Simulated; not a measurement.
Here are 2 structures of SnFCl, each relaxed with r2SCAN (a PAW code). Simulated, non-magnetic, generated structures, which need not be known phases.

- Janus 1T monolayer: in-plane lattice: a = 4.026 Å, b = 4.026 Å, γ = 120.0°; thickness between the outer nuclei 2.30 Å. Sn is surrounded by 3 F at 2.42 Å and 3 Cl at 2.84 Å; F is surrounded by 3 Sn at 2.42 Å; Cl is surrounded by 3 Sn at 2.84 Å.
- Janus 2H monolayer: in-plane lattice: a = 3.802 Å, b = 3.802 Å, γ = 120.0°; thickness between the outer nuclei 2.93 Å. Sn has 3 F at 2.46 Å and 3 Cl at 2.86 Å; F has 3 Sn at 2.46 Å and 1 Cl at 2.93 Å; Cl has 3 Sn at 2.86 Å and 1 F at 2.93 Å.

(1) Which is lowest in energy with r2SCAN, and by how much?

(2) Does the order change among the functionals that relaxed these cells?

(3) What gaps does HSE06 give on these cells?

(4) What gaps does PBE give on these cells?

## Answers

(1) Among these cells the lowest with r2SCAN is Janus 1T monolayer, 143 meV an atom below the next, Janus 2H monolayer. Other structures, not computed here, could lie lower.

(2) Not for the lowest cell. PBEsol, LDA, PBE agree on the lowest cell. PBEsol: Janus 1T monolayer 0, Janus 2H monolayer 123 meV an atom. LDA: Janus 1T monolayer 0, Janus 2H monolayer 124 meV an atom.

(3) Janus 1T monolayer: 3.60 i (K → Γ); Janus 2H monolayer: 3.41 i (K → M) (eV; d direct, i indirect).

(4) Janus 1T monolayer: 2.68 i (K → Γ); Janus 2H monolayer: 2.61 i (K → M) (eV; d direct, i indirect).

Spin-orbit coupling is left out.

The meshes of the hybrids are coarse, so their gaps aren't converged to the digits shown.

For some runs the program warns that the potential is rough where the density is thin, which bears on the empty states there.

Run times: 16 timed runs behind this (inputs of 3 atoms) took 3.4 s to 3 min of wall time each (median 26 s), on 4 threads of Intel Xeon 6975P-C (Granite Rapids) or Intel Xeon Platinum 8259CL (Skylake/Cascade Lake). Of these: PBE band structure (2 runs), 3.4 to 7.3 s each; PBEsol relaxation (2 runs), 7.5 to 24 s each; r2SCAN relaxation (2 runs), 11 to 51 s each; HSE06 single point (2 runs), 98 s to 3 min each. This isn't a like-for-like benchmark. The hosts were shared, so the times are rough. The program was a development build.
